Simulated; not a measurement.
## Charge transition levels of a N vacancy in β-Si3N4 (first site at 0.700, 0.670, 0.417 in fractions of the cell)

Supercell of 41 atoms (a = 7.625 Å, b = 7.625 Å, c = 8.731 Å, α = 90.00°, β = 90.00°, γ = 120.00°), the Γ point alone, the program with PAW and plane waves, without spin–orbit coupling. Each charge state was relaxed with PBEsol; other functionals are single points on PBEsol atoms; where several starts ran, each row takes the lowest. The valence top and gap of the host come from its small cell on a dense mesh, with the band extrema sought between the mesh points, lined up by the mean potential. Energies hold the monopole and alignment terms (assumed dielectric constant 8) and put the Fermi level at the host's valence top.

PBEsol (host gap 4.19 eV):

| charge | energy less that of q = +3 (eV) | moment (μB) | nearest atoms to the placed atom or the middle of the vacant sites (Å) |
| --- | --- | --- | --- |
| +3* | 0.000 | 0.0 (absolute 1.9) | Si 1.73, Si 1.73, Si 1.79, N 2.75 |
| +2* | -1.244 | 1.0 | Si 1.73, Si 1.74, Si 1.78, N 2.75 |
| +1 | -2.066 | 0 (no spin) | Si 1.75, Si 1.75, Si 1.78, N 2.75 |
| 0 | -0.351 | 1.0 | Si 1.53, Si 1.65, Si 1.82, N 2.60 |
| −1 | 1.752 | 0 (no spin) | Si 1.34, Si 1.65, Si 1.77, N 2.53 |

Problem. Where do the PBEsol transition levels lie? A level (q/q′) is [E(q′) − E(q)]/(q − q′).

Solution. Among the charges computed, from the valence top: (+3/+2) at -1.24 eV (with a starred state), below the gap; (+2/+1) at -0.82 eV (with a starred state), below the gap; (+1/0) at 1.72 eV; (0/−1) at 2.10 eV.

HSE06 (host gap 5.76 eV):

```tsv
charge	energy less that of q = +1 (eV)	moment (μB)	nearest atoms to the placed atom or the middle of the vacant sites (Å)
+1	0.000	0 (no spin)	Si 1.75, Si 1.75, Si 1.78, N 2.75
0	2.542	1.0	Si 1.53, Si 1.65, Si 1.82, N 2.60
−1	5.589	0 (no spin)	Si 1.34, Si 1.65, Si 1.77, N 2.53
```

Problem. Where do the HSE06 transition levels lie? A level (q/q′) is [E(q′) − E(q)]/(q − q′).

Solution. Among the charges computed, from the valence top: (+1/0) at 2.54 eV; (0/−1) at 3.05 eV.

Problem. By HSE06 the formation energies against the elements at the valence top are 2.58 eV (q = +1), 5.13 eV (q = 0), 8.17 eV (q = −1). Which of these states is stable with the Fermi level 1.44 eV above the valence top?

Solution. E(q) + q·E_F gives 4.02 eV (q = +1), 5.13 eV (q = 0), 6.73 eV (q = −1), so q = +1 (charges beyond the list could lie lower).

* the charge sits partly or wholly in a band of the host, so this cell can't place a level with this state, and a match or miss with it says little.

A level within a few tenths of an eV of an edge may be shallow, or near the edge only because that functional's gap is too small. A cell of this size at one k point can't place a shallow carrier.

Semilocal functionals tend to spread a hole or an electron that a hybrid traps, and a hybrid on PBEsol atoms lacks the distortion that traps it.

Each state relaxed from few starts and may have missed a lower structure; the structure can change with the charge, also beyond the atoms listed.

The alignment term reaches 1.69 eV here, and the levels are uncertain by a good part of that.

By PBEsol the host's top filled band at this k point lies 0.16 eV below the valence top and its lowest empty band 0.00 eV above the conduction edge. A charge in those bands shifts the levels by as much, and the point-charge term doesn't apply to it.

A level outside the gap means that one of its two charge states isn't stable for a Fermi level in the gap, in this cell.

Both functionals place the (+1/0) and (0/−1) levels near the middle of the gap, in the same order. Among these three charges, the vacancy would therefore go from donor-like to acceptor-like as the Fermi level rises, with a neutral window between. This suggests a deep centre able to take either carrier, though the width of that window is less secure than the deep character.

The chemistry is that of silicon dangling bonds. Removing nitrogen leaves three silicon neighbours whose orbitals combine into states within the wide gap opened by the polar Si–N bonds. From +1 to −1 the closest silicon moves from 1.75 to 1.34 Å from the vacant site, while the third neighbour shows no steady trend. The added electrons thus probably fill a state with Si–Si bonding character, and the uneven relaxation helps to stabilise them. The levels lie higher above the valence top in HSE06, probably in large part because the hybrid lowers that edge. As thermodynamic levels, they give neither optical transition energies nor capture rates.

Wall time of the runs, where recorded: PBEsol single point (3 runs, 2 to 42 atoms), 2.1 to 6.9 s each on 7 to 8 threads, plus one NVIDIA GB300 GPU for one of the runs; PBEsol relaxation (5 runs, 41 atoms), 3.4 to 32 s each on 7 to 8 threads, plus one NVIDIA GB300 GPU for 4 of the runs; HSE06 single point (5 runs, 2 to 42 atoms), 6.9 to 39 s each on 2 to 8 threads, plus one NVIDIA GB300 GPU for 3 of the runs. They ran on 2 to 8 threads of Arm Neoverse V2 (where recorded), plus one NVIDIA GB300 GPU for 8 of the runs. The times give a sense of scale, and aren't a controlled comparison. Some machines were shared, and the program was a development build.
